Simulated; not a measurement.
## 7 guesses for HfGa2As2 and where they end

Method: DFT PBE, scalar-relativistic, plane waves, PAW. Settings: cutoff 420 eV, Γ-centred meshes spaced at most about 0.3 Å⁻¹, and about 0.25 Å⁻¹ or finer for metals (2π included), Gaussian smearing. No spin polarisation in the final relaxations.

Each guess was relaxed in cell and atoms at zero pressure, within the symmetry of its start. All energies are static (0 K, no zero-point motion). Coordination counts As atoms around Ga and Hf (those within 1.25 times the shortest such distance or 1.15 times the sum of covalent radii, 1.27 where that leaves under three; the shortest distance is added where it exceeds 1.18 times the sum of covalent radii).

| guess | made from | start group | V start (Å³/atom) | end group | V end (Å³/atom) | coordination at the end | gap on mesh (eV) | E over the lowest end (meV/atom) |
| --- | --- | --- | --- | --- | --- | --- | --- | --- |
| 1 | SmZn2Ga2 type | I4/mmm | 20.4 | I4/mmm | 20.2 | Hf 8 from 4.0 Å, Ga 4 from 2.9 Å | 0 | 558 |
| 2 | EuZn2As2 type | P-3m1 | 21.1 | P-3m1 | 22.0 | Hf 6, Ga 3 | 0 | 0 |
| 3 | BaNi2Ge2 type | I4/mmm | 22.4 | I4/mmm | 20.2 | Hf 8, Ga 4 from 3.1 Å | 0 | 181 |
| 4 | random cell | P6mm | 24.3 | P6mm | 20.2 | Hf 6, Ga 2 | 0 | 258 |
| 5 | CeMg2Si2 type | P4/mmm | 22.9 | ? | ? | ? | ? | ? |
| 6 | random cell | P6/mmm | 21.8 | P6/mmm | 28.4 | Hf 12 from 5.0 Å, Ga 6 from 3.0 Å | 0 | 1306 |
| 7 | Sr2ZnSb2 type | P-6m2 | 25.9 | P-6m2 | 21.6 | Hf 6, Ga 6 from 3.1 Å | 0 | 368 |

Guess 5 as it starts:

```
Hf Ga As
1.0
     4.38650    0.00000    0.00000
     0.00000    4.38650    0.00000
     0.00000    0.00000    5.95016
Hf Ga As
1 2 2
Direct
  0.00000 0.00000 0.00000
  0.00000 0.50000 0.50000
  0.50000 0.00000 0.50000
  0.50000 0.50000 0.24000
  0.50000 0.50000 0.76000
```

Question: Fill in the missing row: what does this guess relax into, and where does it rank?

Answer: It ends in space group P4/mmm (No. 123), with a = 3.616 Å, c = 7.661 Å, 20.0 Å³/atom and no gap. It lies 175 meV/atom over the lowest end, above guess 2 and within the noise of guess 3. Counting As atoms around Ga and Hf, this end has Hf 8, Ga 4 from 3.1 Å and the lowest (guess 2) has Hf 6, Ga 3.

Space group P4/mmm (No. 123). a = 3.616 Å, b = 3.616 Å, c = 7.661 Å, α = 90.00°, β = 90.00°, γ = 90.00°
| atom | site | symmetry | x | y | z |
| --- | --- | --- | --- | --- | --- |
| Hf | 1a | 4/mmm | 0.0000 | 0.0000 | 0.0000 |
| Ga | 2e | mmm. | 0.0000 | 0.5000 | 0.5000 |
| As | 2h | 4mm | 0.5000 | 0.5000 | 0.1792 |

Energies over the elements count from the elements' standard structures at the same level, with no fitted energy shifts.

Question: Is the lowest end bound against the elements?

Answer: Yes: its formation energy is −0.35 eV/atom. A negative formation energy is needed for stability but isn't enough: competing phases decide.

The k mesh leaves some 4 meV/atom of noise in the energy of each metallic cell. No dispersion correction is applied, so the spacing and binding between layers, chains or molecules are poorly described (P-3m1), and this can change margins and order among such cells. Spin–orbit coupling, which can matter for Hf, is left out. The reference form of As is held partly by dispersion forces, which this level lacks. Cells relaxed within their symmetry can be saddle points. A lower structure may well exist outside this small set. Some candidate types were left out of the draw beforehand, so a known form may be missing.

Run times: 7 of the runs behind this (PBE cell relaxation; inputs of 5 atoms) took 47 s to 2.8 min of wall time each (median 1.9 min), on one thread of Intel Xeon 6975P-C (Granite Rapids). Launch command: `dft run input.yaml --threads 1 --pin off --max-ram 2560MiB --backend cpu --events-out ev --progress --plain --runs-dir out`. The hosts were shared with other jobs. The program was a development build.
